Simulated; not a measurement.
## Sb, simple cubic: geometry optimisation

Computed with DFT, r2SCAN, plane waves (500 eV) with PAW, scalar-relativistic. The PAW files were generated under PBE, with cores re-solved for the functional.

k-point mesh 10×10×10, Fermi-Dirac smearing 0.1 eV, no spin polarisation. Cell and atoms relax.

Starting structure:

```
CELL_PARAMETERS angstrom
3.08488 0.00000 0.00000
0.00000 3.08488 0.00000
0.00000 0.00000 3.08488
ATOMIC_POSITIONS crystal
Sb 0.00000 0.00000 0.00000
```

The pressure at the start is -0.1 GPa. By how much does the volume change?

From 29.36 to 29.30 Å³ per atom, -0.2 %. The final cell has a = 3.083 Å.

How much energy does the relaxation gain?

0.0 meV per atom.

Path of the relaxation (the plane waves are chosen anew near the end, which can shift the energy a little):

```tsv
step	E − E(final) (meV/atom)	V (Å³/atom)	P (GPa)	max force (eV/Å)
0	0.02	29.357	-0.13	0.000
1	0.00	29.261	0.08	0.000
2	0.00	29.298	0.00	0.000
3	0.00	29.298	0.00	0.000
```

Timing: the r2SCAN relaxation behind this took 16 s of wall time on one thread of Intel Xeon Platinum 8259CL (Skylake/Cascade Lake). The host was shared, and the program was a development build.
